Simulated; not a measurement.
Theory: DFT PBE, scalar-relativistic, plane waves, PAW. All cells share a 420 eV cutoff and Γ-centred k meshes spaced at most about 0.3 Å⁻¹ (about 0.25 or finer for metals, 2π included). No spin polarisation.

These are static total energies at zero pressure.

Question: Order these relaxed structures of Ta2CN by energy, lowest first, with the energy over the lowest of them.
1.

```cif
data_structure
_symmetry_space_group_name_H-M 'Cmcm'
_symmetry_Int_Tables_number 63
_cell_length_a 2.9512
_cell_length_b 14.6329
_cell_length_c 4.2543
_cell_angle_alpha 90.000
_cell_angle_beta 90.000
_cell_angle_gamma 90.000
_cell_volume 183.72
loop_
_atom_site_label
_atom_site_type_symbol
_atom_site_symmetry_multiplicity
_atom_site_Wyckoff_symbol
_atom_site_fract_x
_atom_site_fract_y
_atom_site_fract_z
_atom_site_occupancy
Ta1 Ta 4 c 0.50000 0.68893 0.25000 1
Ta2 Ta 4 c 0.00000 0.94522 0.25000 1
C1 C 4 c 0.00000 0.56816 0.25000 1
N1 N 4 c 0.00000 0.79969 0.25000 1
```

2.

```cif
data_structure
_symmetry_space_group_name_H-M 'I4_1/amd:1'
_symmetry_Int_Tables_number 141
_cell_length_a 4.4436
_cell_length_b 4.4436
_cell_length_c 8.9407
_cell_angle_alpha 90.000
_cell_angle_beta 90.000
_cell_angle_gamma 90.000
_cell_volume 176.54
loop_
_atom_site_label
_atom_site_type_symbol
_atom_site_symmetry_multiplicity
_atom_site_Wyckoff_symbol
_atom_site_fract_x
_atom_site_fract_y
_atom_site_fract_z
_atom_site_occupancy
Ta1 Ta 8 e 0.50000 0.50000 0.25782 1
C1 C 4 a 0.00000 0.00000 0.00000 1
N1 N 4 b 0.50000 0.50000 0.00000 1
```

3.

```cif
data_structure
_symmetry_space_group_name_H-M 'P4/mmm'
_symmetry_Int_Tables_number 123
_cell_length_a 3.9250
_cell_length_b 3.9250
_cell_length_c 2.7599
_cell_angle_alpha 90.000
_cell_angle_beta 90.000
_cell_angle_gamma 90.000
_cell_volume 42.52
loop_
_atom_site_label
_atom_site_type_symbol
_atom_site_symmetry_multiplicity
_atom_site_Wyckoff_symbol
_atom_site_fract_x
_atom_site_fract_y
_atom_site_fract_z
_atom_site_occupancy
Ta1 Ta 2 f 0.00000 0.50000 0.00000 1
C1 C 1 d 0.50000 0.50000 0.50000 1
N1 N 1 b 0.00000 0.00000 0.50000 1
```

Answer: 2 (0 meV/atom), 1 (401 meV/atom), 3 (734 meV/atom). Forms: cell 2 I4_1/amd; cell 1 Cmcm; cell 3 P4/mmm. Counting C or N atoms around Ta (for each partner element, those within 1.25 times its shortest distance or 1.15 times the sum of covalent radii, where it is the nearest in units of that sum or under 1.3; a slash parts the counts of unlike sites): cell 2 has Ta 6; cell 1 has Ta 6/7; cell 3 has Ta 8. Origin: cell 1 and cell 3, invented; cell 2, reached from a Materials Project cell. Shaken at random and relaxed again, cell 3 came back. The lowest form computed isn't among them: it has C and N ordered on rock salt sites, space group R-3m (No. 166), 11.1 Å³/atom and lies 27 meV/atom below the best shown.

Spin–orbit coupling, which can matter for Ta, is left out. Cells without such a test can be saddle points. Some candidate types were left out of the draw beforehand, so a known form may be missing.
